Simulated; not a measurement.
Below is a relaxed structure of MgAu. The cell was found from a structure generator's guess, not taken from experiment.

The calculation used DFT PBE, scalar-relativistic, plane waves, PAW. Cutoff 420 eV, Γ-centred mesh, Gaussian smearing, no spin polarisation.

```cif
data_structure
_symmetry_space_group_name_H-M 'P 1'
_symmetry_Int_Tables_number 1
_cell_length_a 2.9392
_cell_length_b 2.9392
_cell_length_c 5.5413
_cell_angle_alpha 90.000
_cell_angle_beta 90.000
_cell_angle_gamma 120.000
_cell_volume 41.46
loop_
_atom_site_label
_atom_site_type_symbol
_atom_site_fract_x
_atom_site_fract_y
_atom_site_fract_z
_atom_site_occupancy
Mg1 Mg 0.00000 0.00000 0.00000 1
Au1 Au 0.00000 0.00000 0.50000 1
```

Energies over the elements count from the elements' standard structures at the same level, with no fitted energy shifts.

**Question.** Find its symmetry and describe it.

**Answer.** P6/mmm (No. 191). Conventional cell: a = 2.939 Å, c = 5.541 Å. Around Mg lie 2 Au at 2.77 Å and 6 Mg at 2.94 Å; Au is surrounded by 2 Mg at 2.77 Å and 6 Au at 2.94 Å.

**Question.** What is its formation energy per atom?

**Answer.** +0.03 eV/atom. The formation energy is too near zero to say whether this cell lies below the elements.

**Question.** Is it a metal?

**Answer.** Yes, bands cross the Fermi level on the 24×24×10 mesh.

**Question.** From what recipe could a structure generator have reached it?

**Answer.** One such recipe: ordered superstructure of hcp with vacancies (P6/mmm, No. 191). Other recipes can lead to the same cell.

The last run used a 24×24×10 mesh (in the run's order of axes) for its 2-atom cell and Gaussian smearing of 0.10 eV. The k mesh leaves some 4 meV/atom of noise in the energy of each metallic cell. These runs have no spin–orbit coupling, which can matter for Au. Symmetry constrained the relaxation, so the result can be a saddle point.

Wall time of the runs with 2 atoms in the input, where recorded: PBE single point, 1.3 s; PBE cell relaxation (2 runs), 71 s to 4.2 min each. They ran on one thread of Arm Neoverse V1. Launch command: `dft run input.yaml --threads 1 --pin off --max-ram 2048MiB --backend cpu --events-out ev --progress --plain --runs-dir out`. The times give a sense of scale, and aren't a controlled comparison. The hosts were shared with other jobs. The program was a development build.
